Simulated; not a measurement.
Al5Cu: a bulk modulus from differences

The structure comes from a generated guess, relaxed at this level; another structure or a mixture of phases may lie lower.

Computed with DFT PBE, scalar-relativistic, plane waves, PAW. The final run on the 6-atom cell used 420 eV, a Γ-centred 16×16×4 mesh, 0.10 eV smearing and no spin polarisation.

```
Al Cu
1.0
     1.42374    0.82200   13.37175
    -1.42374    0.82200   13.37175
     0.00000   -1.64399   13.37175
Al Cu
5 1
Direct
  0.30189 0.30189 0.30189
  0.41891 0.41891 0.41891
  0.20136 0.20136 0.20136
  0.69306 0.69306 0.69306
  0.81058 0.81058 0.81058
  0.58491 0.58491 0.58491
```

The cell was set to several volumes, with shape and atoms relaxed at each where symmetry leaves them free. Pressure is positive in compression, and energies count from the lowest row. No row has a gap on its mesh.

| row | V (Å³/atom) | P (GPa) | ΔE (meV/atom) |
| --- | --- | --- | --- |
| 1 | 13.771 | 14.32 | 74.4 |
| 2 | 14.241 | 9.79 | 39.2 |
| 3 | 14.710 | ? | ? |
| 4 | 15.180 | 2.72 | 3.8 |
| 5 | 15.649 | -0.01 | 0.0 |
| 6 | 16.119 | -2.31 | 3.5 |
| 7 | 16.588 | -4.24 | 13.2 |
| 8 | 17.214 | -6.32 | 34.1 |

Q: Find B = −V·ΔP/ΔV from rows 4 and 6 and from rows 1 and 2, and from the two its slope B′ and its value B0 at zero pressure.

A: Rows 4 and 6 give −(15.180 + 16.119)/2 × (-2.31 − (2.72))/(16.119 − 15.180) = 83.8 GPa at a mean pressure of 0.21 GPa. Rows 1 and 2 give −(13.771 + 14.241)/2 × (9.79 − (14.32))/(14.241 − 13.771) = 135.0 GPa at a mean pressure of 12.05 GPa. So B′ = (135.0 − 83.8)/(12.05 − (0.21)) = 4.32 and B0 = 83.8 − 4.32 × (0.21) = 82.9 GPa. A third-order Birch–Murnaghan fit to all the energies gives B0 = 83.2 GPa and B′ = 4.7.

Q: Estimate the pressure and energy of row 3.

A: From row 5, V0 = 15.649 × (1 + (-0.01)/82.9) = 15.647 Å³/atom. Murnaghan's form P = (B0/B′)·[(V0/V)^B′ − 1] gives (82.9/4.32) × [(15.647/14.710)^4.32 − 1] = 5.87 GPa; the computed pressure is 5.96 GPa, so the estimate is off by -0.09 GPa. The work of compression from row 4, with the mean of the two pressures, gives ΔE = 3.8 + (5.87 + 2.72)/2 × (15.180 − 14.710)/160.2 × 1000 = 16.4 meV/atom (1 eV/Å³ = 160.2 GPa); the computed value is 16.4 meV/atom.

The end has Cm (No. 8) at a tolerance of 0.01 Å; the cell shown is made exact in the group found at 0.05 Å. All volumes keep the k mesh of the relaxed cell. This cell was reached by moving the atoms of another relaxed cell at random and relaxing again, last within the group found; it had no such test of its own.

Al5Cu stiffens steadily on compression: each successive reduction in volume costs more pressure, and the bulk modulus rises from 83.8 GPa near equilibrium to 135.0 GPa in the most compressed interval. In a metal like this, squeezing raises the kinetic energy of the valence electrons and the Pauli repulsion between ion cores faster than the electrostatic attraction can compensate. The zero-pressure modulus lies much closer to that of aluminium than to that of copper, as expected when most layers are Al and the soft sp electron gas carries most of the compression. The narrower spacings beside the Cu layer probably reflect copper's smaller size, with some Al–Cu hybridisation.

The difference estimate of B′, 4.32, falls below the fitted 4.7 largely because it is an average over a wide pressure range, and B′ normally decreases under compression. Holding it constant also helps explain why the pressure of row 3 comes out slightly low. The agreement supports the equation of state, but resistance to uniform compression says nothing about resistance to shear.

Wall times with 6 atoms in the input, where recorded: PBE fixed-volume relaxation (7 runs), 52 to 75 s each; PBE cell relaxation, 1.9 min. They ran on 4 threads of Arm Neoverse V2. Launch command: `dft run input.yaml --threads 4 --pin off --max-ram 8192MiB --backend cpu --events-out ev --progress --plain --runs-dir out`. Each time covers all that its run computed. The hosts were shared, so the times are rough. The program was a development build.
